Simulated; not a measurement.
# YAl₃N₄: competing structures

All numbers below come from an electronic-structure code, DFT PBE, scalar-relativistic, plane waves, PAW. All cells share a 420 eV cutoff and Γ-centred k meshes spaced at most about 0.3 Å⁻¹ (2π included). No spin polarisation.

The zero of energy is the elements' standard structures at the same level (N₂ as a molecule); no fitted shifts are applied.

Temperature and zero-point effects are left out. Larger cells and other orderings weren't all tried, so the list isn't exhaustive. Kohn–Sham gaps at this level usually fall short of measured ones.

Invented guesses were relaxed alike, and ends that match in structure were merged. ΔE counts from the first row. Coordination counts N atoms around Al and Y (those within 1.25 times the shortest such distance or 1.15 times the sum of covalent radii; a plus sign parts nearer from farther groups; a slash parts the counts of unlike sites). The ends were matched against large subsets of the Crystallography Open Database and the Materials Project, so a missing match doesn't prove that a structure is unreported.

```csv
#,reached from,type and space group,atoms,Å³/atom,coordination,ΔE (meV/atom),gap on mesh (eV),in databases
1,Y and Al ordered on zinc blende sites,I-42m (No. 121),8,12.3,"Y 4, Al 4",0,2.56,no match
2,Y and Al ordered on zinc blende sites,P-4m2 (No. 115),8,12.3,"Y 4, Al 4",16,2.08,no match
3,Y and Al ordered on zinc blende sites,P-43m (No. 215),8,12.4,"Y 4, Al 4",59,2.32,no match
4,Y and Al ordered on rock salt sites,Cmmm (No. 65),8,10.1,"Y 6, Al 6",164,1.76,no match
5,Y and Al ordered on rock salt sites,P4/mmm (No. 123),8,10.5,"Y 6, Al 1+5/2+4",218,0.87,no match
6,Y and Al ordered on rock salt sites,I4/mmm (No. 139),8,10.5,"Y 6, Al 2+4/6",234,1.83,no match
7,Y and Al ordered on rock salt sites,Pm-3m (No. 221),8,10.6,"Y 6, Al 6",364,1.38,no match
```

The lowest: Space group I-42m (No. 121), tetragonal, a = 4.693 Å, c = 8.936 Å. Around Y lie 4 N at 2.22 Å and 12 Al at 3.24–3.32 Å; Al on a site of symmetry -42m has 4 N at 1.92 Å, 8 Al at 3.24 Å and 4 Y at 3.32 Å; around Al on a site of symmetry -4 lie 4 N at 1.95 Å, 4 Y at 3.24 Å and 8 Al at 3.24–3.32 Å; N is surrounded by 3 Al at 1.92–1.95 Å and 1 Y at 2.22 Å. Its energy over the elements is −1.238 eV/atom. It lies below the elements, which doesn't yet make it stable against other compounds or structures. An observed structure of this formula, if there is one, may be missing.

Space group I-42m (No. 121). a = 4.693 Å, b = 4.693 Å, c = 8.936 Å, α = 90.00°, β = 90.00°, γ = 90.00°
```csv
atom,site,symmetry,x,y,z
Y,2b,-42m,0.5000,0.5000,0.0000
Al,2a,-42m,0.0000,0.0000,0.0000
Al,4d,-4..,0.5000,0.0000,0.2500
N,8i,..m,0.7212,0.7212,0.3624
```

The second: Space group P-4m2 (No. 115), tetragonal, a = 3.268 Å, c = 9.241 Å. Around Y lie 4 N at 2.21 Å; around Al on a site of symmetry 2mm lie 4 N at 1.94 Å; Al on a site of symmetry -4m2 is surrounded by 4 N at 1.93 Å; N on its first site is surrounded by 2 Al at 1.94 Å and 2 Y at 2.21 Å; 1 more site not described. Counting N atoms around Al and Y, the first and the second both have Y 4, Al 4. Cells relaxed within their symmetry can be saddle points.

```
Y Al N
1.0
     3.26809    0.00000    0.00000
     0.00000    3.26809    0.00000
     0.00000    0.00000    9.24102
Y Al N
1 3 4
Cartesian
  1.6340 1.6340 0.0000
  0.0000 0.0000 6.6941
  0.0000 0.0000 2.5469
  1.6340 1.6340 4.6205
  1.6340 0.0000 7.7472
  0.0000 1.6340 1.4938
  1.6340 0.0000 3.5883
  0.0000 1.6340 5.6528
```

Some candidate types were left out of the draw beforehand, so a known form may be missing.
